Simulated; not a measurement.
# Notes on BCl₃

```
B Cl
1.0
     6.17054    0.00000    0.00000
    -3.08527    5.34385    0.00000
     0.00000    0.00000    6.56993
B Cl
2 6
Cartesian
  -0.0003 3.5627 1.6425
  3.0850 1.7811 4.9274
  -0.8294 1.9406 1.6425
  4.0752 0.2520 4.9274
  1.8194 3.6552 1.6425
  3.9147 3.4033 4.9274
  -0.9900 5.0919 1.6425
  1.2659 1.6886 4.9274
```

Method: PBE, no spin polarisation; PAW, plane waves to 420 eV, 5×5×4 Γ-centred mesh, gaussian occupations (width 0.2005 eV), atoms fixed.

Electronic structure: The gap is 4.24 eV, indirect (the least direct gap found is 4.56 eV).
Stress: The pressure is -3.7 GPa (compression positive), so with the atoms held at these fractions the cell would first shrink; the forces are large, so a full relaxation may end otherwise. The principal stresses -6.1, -6.1, 1.1 GPa differ, so its shape would change too.
Band edges: Within 0.7 eV of the edges, the states project mainly on Cl p (100 %) below the gap and on B p (66 %) and Cl p (27 %) above it.
Formation energy: -0.94 eV an atom against the elements' usual phases (free molecules for gases, crystals otherwise, with no correction for O₂ or N₂), so it is bound against them; other compounds may still compete. Relaxing would lower it.

Origin: a known structure type with other elements, at an estimated volume, so it need not be a known compound. Caveats: atoms or cell far from equilibrium; wide smearing.

Run time: the run behind this (8 atoms in its input) took 81 s on one thread (processor not recorded). The program was a development build.
